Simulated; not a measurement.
Molecular dynamics on a 2×2×1 supercell (16 atoms) of Ge (lonsdaleite), relaxed with r2SCAN. Forces come from PBEsol in a plane-wave code: constant energy and volume (NVE), velocities drawn at 200 K, steps of 1.5 fs. Classical nuclei, no spin polarisation; a few dozen steps show the first response, not equilibrium.

```yaml
crystal:
  lattice:
    - [7.9952304218, -1.0e-10, 0.0]
    - [-3.9976152109, 6.9240726545, 0.0]
    - [0.0, 0.0, 6.5928195187]
  atoms:
    - { symbol: Ge, position: [0.1666666667, 0.3333333333, 0.000369599] }
    - { symbol: Ge, position: [0.3333333333, 0.1666666667, 0.500369599] }
    - { symbol: Ge, position: [0.1666666667, 0.3333333333, 0.374630401] }
    - { symbol: Ge, position: [0.3333333333, 0.1666666667, 0.874630401] }
    - { symbol: Ge, position: [0.1666666667, 0.8333333333, 0.000369599] }
    - { symbol: Ge, position: [0.3333333333, 0.6666666667, 0.500369599] }
    - { symbol: Ge, position: [0.1666666667, 0.8333333333, 0.374630401] }
    - { symbol: Ge, position: [0.3333333333, 0.6666666667, 0.874630401] }
    - { symbol: Ge, position: [0.6666666667, 0.3333333333, 0.000369599] }
    - { symbol: Ge, position: [0.8333333333, 0.1666666667, 0.500369599] }
    - { symbol: Ge, position: [0.6666666667, 0.3333333333, 0.374630401] }
    - { symbol: Ge, position: [0.8333333333, 0.1666666667, 0.874630401] }
    - { symbol: Ge, position: [0.6666666667, 0.8333333333, 0.000369599] }
    - { symbol: Ge, position: [0.8333333333, 0.6666666667, 0.500369599] }
    - { symbol: Ge, position: [0.6666666667, 0.8333333333, 0.374630401] }
    - { symbol: Ge, position: [0.8333333333, 0.6666666667, 0.874630401] }
kpoints:
  mp_grid: { grid: [3, 3, 2] }
hamiltonian:
  xc: pbesol
scf:
  occupations: { method: fermi_dirac, width: 0.02 }
md:
  ensemble: nve
  temperature: 200
  timestep: 1.5
  n_steps: 30
  initial_velocities: maxwell_boltzmann
  seed: 6762
```

Command: `dft run input.yaml --threads 4 --pin off --max-ram 3686MiB --backend cpu --events-out ev --progress --plain --runs-dir out`. It took 6.9 min on 4 threads of Arm Neoverse N1, with other jobs on the host, load about 0.9 per core; peak host memory 1.5 GiB.

```csv
step,t (fs),T (K),free energy F from step 0 (meV/atom),kinetic energy (meV/atom),largest force (eV/Å)
0,0,200,0.0,24.2,0.03
1,1.5,199,0.1,24.1,0.13
2,3,196,0.4,23.8,0.22
3,4.5,192,0.9,23.3,0.32
4,6,187,1.6,22.6,0.41
5,7.5,180,2.4,21.8,0.50
6,9,172,3.4,20.8,0.58
7,10.5,163,4.5,19.7,0.67
8,12,153,5.7,18.6,0.74
9,13.5,143,6.9,17.3,0.82
10,15,132,8.2,16.0,0.89
11,16.5,121,9.5,14.7,0.95
12,18,111,10.8,13.4,1.01
13,19.5,100,12.1,12.2,1.06
14,21,90,13.3,11.0,1.11
15,22.5,81,14.4,9.8,1.15
16,24,73,15.4,8.8,1.19
17,25.5,66,16.3,8.0,1.22
18,27,60,17.0,7.2,1.24
19,28.5,55,17.6,6.6,1.25
20,30,51,18.0,6.2,1.26
21,31.5,49,18.3,6.0,1.27
22,33,49,18.3,5.9,1.27
23,34.5,50,18.2,6.0,1.26
24,36,52,18.0,6.3,1.24
25,37.5,55,17.6,6.7,1.22
26,39,60,17.0,7.2,1.20
27,40.5,65,16.4,7.9,1.17
28,42,72,15.6,8.7,1.13
29,43.5,79,14.7,9.5,1.09
30,45,86,13.8,10.5,1.05
```

The temperature starts at 200 K, is lowest at step 22 (49 K, 33 fs) and ends at 86 K. The atoms start on their lattice sites with kinetic energy alone, so much of it first passes into potential energy. The conserved energy stays within 0.02 meV an atom. By the last step the atoms have moved 0.07 Å in the root mean square, the drift of the whole cell taken out, 0.12 Å at most.

Positions (Å) and forces (eV/Å) at step 30:
```
Ge  -0.064   2.314  -0.033     0.592   0.449   0.080
Ge   1.968   1.174   3.288     0.173   0.160  -0.019
Ge  -0.014   2.306   2.434    -0.213  -0.070   0.001
Ge   1.947   1.147   5.728    -0.137  -0.283   0.396
Ge  -1.992   5.731   0.060     0.141   0.616  -0.418
Ge   0.024   4.623   3.220    -0.457  -0.097   0.612
Ge  -2.001   5.814   2.484    -0.002  -0.358   0.135
Ge   0.009   4.675   5.743     0.349  -0.296  -0.121
Ge   3.938   2.265   0.030    -0.013   0.314  -0.008
Ge   6.022   1.078   3.322    -0.295   0.679  -0.141
Ge   3.987   2.323   2.504     0.327  -0.562  -0.116
Ge   5.971   1.196   5.774    -0.245  -0.155  -0.141
Ge   2.094   5.813  -0.060    -0.678  -0.183   0.777
Ge   4.014   4.591   3.337     0.302   0.221   0.109
Ge   2.033   5.729   2.514     0.154   0.092  -0.906
Ge   4.043   4.613   5.806     0.002  -0.527  -0.241
```
